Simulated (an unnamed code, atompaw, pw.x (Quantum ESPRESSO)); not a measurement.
# tungsten: does the PAW (atompaw) potential hold in the solid?

* Element: tungsten (W)
* Generator: atompaw 4.2.0.5
* Type: PAW
* Functional: PBE
* Relativity: scalar-relativistic
* Frozen core: [Kr] 4d10 4f14
* Valence charge: 14
* Reference configuration: 5s2 5p6 5d4 6s2 6p0
* Partial waves: 5s (bound): rc 1.65 bohr; 6s (bound): rc 2.80 bohr; 5p (bound): rc 1.60 bohr; 6p (bound, empty): rc 2.80 bohr; 5d (bound): rc 2.80 bohr; 5d channel at 0.9 Ry: rc 2.80 bohr; 5f channel at 0.15 Ry: rc 2.30 bohr
* Local potential: bessel scheme, radius 1.90 bohr
* Core correction: smooth core density matched at 2.60 bohr
* Augmentation charge: sinc compensation charge, radius 2.75 bohr; PAW radius 2.80 bohr; waves and projectors: custom rrkj gramschmidtortho

Crystal test: sc W in pw.x 7.5, no spin, 12³ k-points, Fermi–Dirac smearing 0.01 Ry, cutoffs 70/700 Ry. The lattice is a test structure that the element need not adopt, and mesh and smearing are coarse.

pw.x input:

```
&control
  calculation='scf', prefix='x', pseudo_dir='./', outdir='./tmp', tstress=.true., disk_io='none'
/
&system
  ibrav=0, nat=1, ntyp=1, ecutwfc=70, ecutrho=700, nbnd=15,
  occupations='smearing', smearing='fd', degauss=0.01
/
&electrons
  conv_thr=1e-09, mixing_beta=0.4, electron_maxstep=70
/
ATOMIC_SPECIES
W 1.0 W.UPF
CELL_PARAMETERS angstrom
  2.64664343 0.00000000 0.00000000
  0.00000000 2.64664343 0.00000000
  0.00000000 0.00000000 2.64664343
ATOMIC_POSITIONS crystal
W 0.0000 0.0000 0.0000
K_POINTS automatic
12 12 12 0 0 0
```

```bash
pw.x < W.scf.in > W.scf.out
```

Q: How does the run end?

A: Failed: no self-consistency to 1e-9 Ry within 70 iterations. The largest radius (2.80 bohr) exceeds half the bond length (2.50 bohr), so the spheres overlap, which is one possible source of error among others. The logarithmic derivative shows an extra or strongly shifted pseudo pole above the reference energy (f near 0.70 Ry). The log shows:

```
     iteration #  1     ecut=    70.00 Ry     beta= 0.40
     total energy              =    -760.15065895 Ry
     estimated scf accuracy    <       0.04005618 Ry
     iteration #  2     ecut=    70.00 Ry     beta= 0.40
     total energy              =    -760.15886462 Ry
     estimated scf accuracy    <       0.00520471 Ry
     iteration #  3     ecut=    70.00 Ry     beta= 0.40
     total energy              =    -760.16269274 Ry
     estimated scf accuracy    <       0.00244953 Ry
     iteration #  4     ecut=    70.00 Ry     beta= 0.40
     c_bands:  1 eigenvalues not converged
     total energy              =    -760.16294065 Ry
     estimated scf accuracy    <       0.00023025 Ry
     [... 62 iterations left out ...]
     iteration # 67     ecut=    70.00 Ry     beta= 0.40
     c_bands:  1 eigenvalues not converged
     c_bands:  1 eigenvalues not converged
     c_bands:  1 eigenvalues not converged
     [... 14 repeated lines left out ...]
     negative rho (up, down):  4.656E+00 0.000E+00
     total energy              =    -756.78466082 Ry
     estimated scf accuracy    <       1.79467102 Ry
     iteration # 68     ecut=    70.00 Ry     beta= 0.40
     negative rho (up, down):  4.476E+00 0.000E+00
     total energy              =    -757.36976540 Ry
     estimated scf accuracy    <       2.24926043 Ry
     iteration # 69     ecut=    70.00 Ry     beta= 0.40
     [... 7 repeated lines left out ...]
     negative rho (up, down):  4.615E+00 0.000E+00
     total energy              =    -760.86037294 Ry
     estimated scf accuracy    <       1.91637865 Ry
     iteration # 70     ecut=    70.00 Ry     beta= 0.40
     [... 3 repeated lines left out ...]
     negative rho (up, down):  4.675E+00 0.000E+00
     total energy              =    -756.96255968 Ry
     estimated scf accuracy    <       2.05027726 Ry
     convergence NOT achieved after  70 iterations: stopping
     Message from routine punch:
     Nothing written, as per user request (disk_io='none')
```
